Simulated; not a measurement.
**Structure search for Hf₃S₅**

Theory: DFT PBE, scalar-relativistic, plane waves, PAW. All cells share a 420 eV cutoff and Γ-centred k meshes spaced at most about 0.3 Å⁻¹ (about 0.25 or finer for metals, 2π included). No spin polarisation.

The zero of energy is the elements' standard structures at the same level; no fitted shifts are applied.

All energies are static (0 K, no zero-point motion). The comparison covers the computed candidates alone. For metals, differences of a few meV/atom aren't resolved. No dispersion correction is applied, so the spacing and binding between layers, chains or molecules are poorly described (R-3m, P-6m2), and this can change margins and order among such cells. These runs have no spin–orbit coupling, which can matter for Hf. The reference form of S is held partly by dispersion forces, which this level lacks.

Invented guesses were relaxed alike, and ends that match in structure were merged. ΔE counts from the first row. Coordination counts S atoms around Hf (those within 1.25 times the shortest such distance or 1.15 times the sum of covalent radii, 1.27 where that leaves under three). The ends were matched against large subsets of the Crystallography Open Database and the Materials Project, so a missing match doesn't prove that a structure is unreported.

```json
{"#": "1", "reached from": "a cell proposed by chemical analogy", "type and space group": "C2/m (No. 12)", "atoms": "8", "Å³/atom": "20.8", "coordination": "Hf 6", "ΔE (meV/atom)": "0", "gap on mesh (eV)": "0.00", "in databases": "no match"}
{"#": "2", "reached from": "a cell proposed by chemical analogy", "type and space group": "R-3m (No. 166)", "atoms": "8", "Å³/atom": "24.2", "coordination": "Hf 6", "ΔE (meV/atom)": "6", "gap on mesh (eV)": "0.00", "in databases": "no match"}
{"#": "3", "reached from": "a cell proposed by chemical analogy", "type and space group": "Cmcm (No. 63)", "atoms": "16", "Å³/atom": "22.4", "coordination": "Hf 6", "ΔE (meV/atom)": "66", "gap on mesh (eV)": "0.00", "in databases": "no match"}
{"#": "4", "reached from": "a cell proposed by chemical analogy", "type and space group": "P-6m2 (No. 187)", "atoms": "8", "Å³/atom": "22.7", "coordination": "Hf 6", "ΔE (meV/atom)": "113", "gap on mesh (eV)": "0.00", "in databases": "no match"}
```

The first two are tied within the noise. The first: Space group C2/m (No. 12), monoclinic, a = 11.391 Å, b = 5.117 Å, c = 7.989 Å, β = 134.3°. Hf on a site of symmetry 2/m is surrounded by 6 S at 2.51–2.60 Å; Hf on a site of symmetry m has 6 S at 2.50–2.61 Å; around S on a site of symmetry m lie 4 Hf at 2.56–2.61 Å; around S on a site of symmetry 2/m lie 4 Hf at 2.55–2.56 Å; around S on a second site of symmetry m lie 3 Hf at 2.50–2.55 Å. Its energy over the elements is −1.50 eV/atom. Whether it is stable depends on the other phases of the system, which aren't compared here. An observed structure of this formula, if there is one, may be missing.

```cif
data_structure
_symmetry_space_group_name_H-M 'C2/m'
_symmetry_Int_Tables_number 12
_cell_length_a 11.3912
_cell_length_b 5.1165
_cell_length_c 7.9887
_cell_angle_alpha 90.000
_cell_angle_beta 134.287
_cell_angle_gamma 90.000
_cell_volume 333.30
loop_
_atom_site_label
_atom_site_type_symbol
_atom_site_symmetry_multiplicity
_atom_site_Wyckoff_symbol
_atom_site_fract_x
_atom_site_fract_y
_atom_site_fract_z
_atom_site_occupancy
Hf1 Hf 2 a 0.00000 0.00000 0.00000 1
Hf2 Hf 4 i 0.79913 0.00000 0.39179 1
S1 S 4 i 0.80403 0.50000 0.40226 1
S2 S 2 b 0.00000 0.50000 0.00000 1
S3 S 4 i 0.90709 0.00000 0.20703 1
```

The second: Space group R-3m (No. 166), trigonal, a = 3.666 Å, c = 49.862 Å. Hf on a site of symmetry 3m is surrounded by 6 S at 2.55–2.58 Å; Hf on a site of symmetry -3m is surrounded by 6 S at 2.56 Å; S on a site of symmetry 3m is surrounded by 3 Hf at 2.55 Å; S on a site of symmetry -3m has 6 Hf at 2.58 Å; 1 more site not described. Counting S atoms around Hf, the first and the second both have Hf 6. Cells relaxed within their symmetry can be saddle points.

Space group R-3m:H (No. 166). a = 3.666 Å, b = 3.666 Å, c = 49.862 Å, α = 90.00°, β = 90.00°, γ = 120.00°
| atom | site | symmetry | x | y | z |
| --- | --- | --- | --- | --- | --- |
| Hf | 6c | 3m | 0.3333 | 0.6667 | 0.9703 |
| Hf | 3b | -3m | 0.6667 | 0.3333 | 0.8333 |
| S | 6c | 3m | 0.6667 | 0.3333 | 0.9418 |
| S | 3a | -3m | 0.0000 | 0.0000 | 0.0000 |
| S | 6c | 3m | 0.3333 | 0.6667 | 0.8622 |
